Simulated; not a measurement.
The cell is a free-standing 1T monolayer of ZrSe2; cell and atoms were relaxed with r2SCAN. The sheet's in-plane cell has a = 3.811 Å, b = 3.811 Å (γ = 120.0°), and its outermost atoms lie 3.12 Å apart along the normal. Zr has 6 Se at 2.70 Å; Se has 3 Zr at 2.70 Å.

```
Zr Se
1.0
     3.81129    0.00000    0.00000
    -1.90565    3.30068    0.00000
     0.00000    0.00000   30.81404
Zr Se
1 2
Cartesian
  0.0000 0.0000 9.0000
  0.0000 2.2005 10.5600
  1.9056 1.1002 7.4400
```
The sheet repeats along a and b alone.

4 runs of a PAW code on this cell differ in the functional (and in the settings that go with it). Levels are in eV from each run's valence top; v1 is the last filled band, c1 the first empty one.

Run A, mean stress 0.0 N/m (compression positive):
```
point     v5     v3     v1    c1    c2    c3
    Γ  -2.62  -1.03   0.00  1.46  1.46  2.20
    M  -3.13  -2.48  -1.09  0.90  2.94  3.31
    K  -3.43  -2.08  -1.92  2.20  2.84  2.84
```

Run B, mean stress -0.1 N/m (compression positive):
```
point     v5     v3     v1    c1    c2    c3
    Γ  -2.77  -1.09   0.00  1.97  1.97  2.75
    M  -3.32  -2.61  -1.16  1.38  3.54  3.93
    K  -3.62  -2.20  -2.05  2.76  3.43  3.43
```

Run C, mean stress -0.5 N/m (compression positive):
```
point     v5     v3     v1    c1    c2    c3
    Γ  -2.92  -1.17   0.00  2.55  2.55  3.34
    M  -3.57  -2.78  -1.25  1.90  4.22  4.60
    K  -3.87  -2.34  -2.23  3.37  4.09  4.09
```

Run D, mean stress +0.1 N/m (compression positive):
```
point     v5     v3     v1    c1    c2    c3
    Γ  -2.53  -1.04   0.00  1.14  1.14  1.81
    M  -3.07  -2.42  -1.06  0.58  2.58  2.92
    K  -3.38  -2.03  -1.89  1.83  2.48  2.48
```

**Question.** Match the runs to PBE, r2SCAN, r2SCANh, PBE0.

**Answer.** A is r2SCAN, B is r2SCANh, C is PBE0, D is PBE. In order of the gap: PBE 0.58, r2SCAN 0.90, r2SCANh 1.38, PBE0 1.90 eV.

Values at 0 K without nuclear motion; spin polarisation is off, and the phase may be a hypothetical one.

Spin-orbit coupling is left out.

The program warns that its thresholds are loose for a hybrid's stress.

The meshes of the hybrids are coarse, so their gaps aren't converged to the digits shown.

Wall time of the runs with 3 atoms in the input: PBE band structure, 5.9 s on 2 threads; r2SCAN single point, 12 s on 2 threads; r2SCAN relaxation, 13 s on one NVIDIA H100 GPU, with 2 threads; r2SCANh single point, 42 s on one NVIDIA H100 GPU, with 2 threads; PBE relaxation, 42 s on one NVIDIA H100 GPU, with 2 threads; PBE0 single point, 55 s on one NVIDIA H100 GPU, with 2 threads. They ran on 2 threads of AMD EPYC 7R13 (Zen 3), plus one NVIDIA H100 GPU for 4 of the runs. This isn't a like-for-like benchmark. The hosts were shared with other jobs. The program was a development build.
